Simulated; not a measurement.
Theory: DFT PBE, scalar-relativistic, plane waves, PAW. All cells share a 420 eV cutoff and Γ-centred k meshes spaced at most about 0.3 Å⁻¹ (about 0.25 or finer for metals, 2π included). No spin polarisation.

All energies are static (0 K, no zero-point motion).

Question: Order these relaxed structures of TiGe4Mo by energy, lowest first, with the energy over the lowest of them.
A. Space group F222 (No. 22), orthorhombic, a = 4.948 Å, b = 8.700 Å, c = 8.811 Å. Ti is surrounded by 4 Ge at 2.63 Å, 6 Ge at 2.83–2.97 Å and 4 Mo at 3.33 Å; around Ge on its first site lie 2 Ge at 2.61 Å, 2 Ti at 2.63 Å, 3 Ge at 2.86–2.89 Å, 3 Mo at 2.86–2.92 Å and 4 Ge at 3.30–3.36 Å; Ge on its second site is surrounded by 2 Ge at 2.61 Å, 2 Mo at 2.65 Å, 1 Ge at 2.77 Å, 3 Ti at 2.83–2.97 Å, 2 Ge at 2.94 Å and 4 Ge at 3.30–3.36 Å; around Mo lie 4 Ge at 2.65 Å, 6 Ge at 2.86–2.92 Å and 4 Ti at 3.33 Å.
B. Space group Cmmm (No. 65), orthorhombic, a = 4.755 Å, b = 8.412 Å, c = 4.729 Å. Around Ti lie 10 Ge at 2.73–2.82 Å and 4 Mo at 3.35 Å; around Ge on its first site lie 5 Ge at 2.71–2.81 Å, 2 Ti at 2.73 Å, 3 Mo at 2.74–2.85 Å and 4 Ge at 3.35 Å; Ge on its second site is surrounded by 2 Mo at 2.74 Å, 3 Ti at 2.75–2.82 Å, 5 Ge at 2.76–2.78 Å and 4 Ge at 3.35 Å; around Mo lie 10 Ge at 2.74–2.85 Å and 4 Ti at 3.35 Å.

Answer: A (0 meV/atom), B (24 meV/atom). Counting Ge atoms around Mo and Ti (those within 1.25 times the shortest such distance or 1.15 times the sum of covalent radii, 1.27 where that leaves under three): A has Ti 10, Mo 10; B has Ti 10, Mo 10. A holds Ge–Ge chains (shortest 2.61 Å); in B the shortest Ge–Ge distance is 2.71 Å, near bonding range too. Both come from invented guesses. Shaken at random and relaxed again, A came back.

For metals, differences of a few meV/atom aren't resolved. Cells without such a test can be saddle points. Some types were kept out of the candidates beforehand, so the set may lack a known form.
